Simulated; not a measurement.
All numbers below come from DFT PBE, scalar-relativistic, plane waves, PAW. All cells share a 420 eV cutoff and Γ-centred k meshes spaced about 0.3 Å⁻¹ or finer (0.25 for metals, 2π included). No spin polarisation.

These are static total energies at zero pressure.

Compare these two cells of BiAs, each relaxed at this level.

A.

```
Bi As
1.0
     5.03630    0.00000    0.00000
    -2.51815    4.36157    0.00000
     0.00000    0.00000    6.49580
Bi As
2 2
Direct
  0.33333 0.66667 0.97210
  0.66667 0.33333 0.47210
  0.33333 0.66667 0.40290
  0.66667 0.33333 0.90290
```

B.

```
Bi As
1.0
     4.17739    0.00000    0.00000
    -2.08869    3.61772    0.00000
     0.00000    0.00000    7.41460
Bi As
2 2
Direct
  0.00000 0.00000 0.00000
  0.00000 0.00000 0.50000
  0.33333 0.66667 0.25000
  0.66667 0.33333 0.75000
```

Question: Which is lower in energy, and by how much?

Answer: A is lower, by 10 meV/atom. A has the wurtzite type, space group P6_3mc (No. 186), 35.7 Å³/atom and a gap of 0.11 eV on its mesh; B has the nickel arsenide type, space group P6_3/mmc (No. 194), 28.0 Å³/atom and no gap. Counting As atoms around Bi (those within 1.25 times the shortest such distance or 1.15 times the sum of covalent radii), A has Bi 4 and B has Bi 6. The lower one is the more open, so pressure narrows the difference. Even the lower one lies +0.07 eV/atom against the reference forms of the elements (uncorrected), so neither is stable at this level. In A, Bi has 4 As at 2.80–2.94 Å; As has 4 Bi at 2.80–2.94 Å. In B, Bi is surrounded by 6 As at 3.04 Å; As has 6 Bi at 3.04 Å. Both come from trial cells of a structure search, whose lowest cell (P2_13, 28.9 Å³/atom) lies 57 meV/atom below the lower of the two.

The k mesh leaves some 4 meV/atom of noise in the energy of each metallic cell. Spin–orbit coupling, which can matter for Bi, is left out. Kohn–Sham gaps at this level usually fall short of measured ones. The missing spin–orbit coupling can work the other way here. Small gaps are read on the mesh alone, and bands can cross between its points. Cells relaxed within their symmetry can be saddle points. Some candidate types were left out of the draw beforehand, so a known form may be missing.

Cost: 3 of the runs behind this (PBE cell relaxation; inputs of 4 to 8 atoms) took 42 to 77 s of wall time each, on one thread of Intel Xeon at 2.3 GHz. Launch command: `dft run input.yaml --threads 1 --pin off --max-ram 2560MiB --backend cpu --events-out ev --progress --plain --runs-dir out`. The hosts were shared, and the program was a development build.
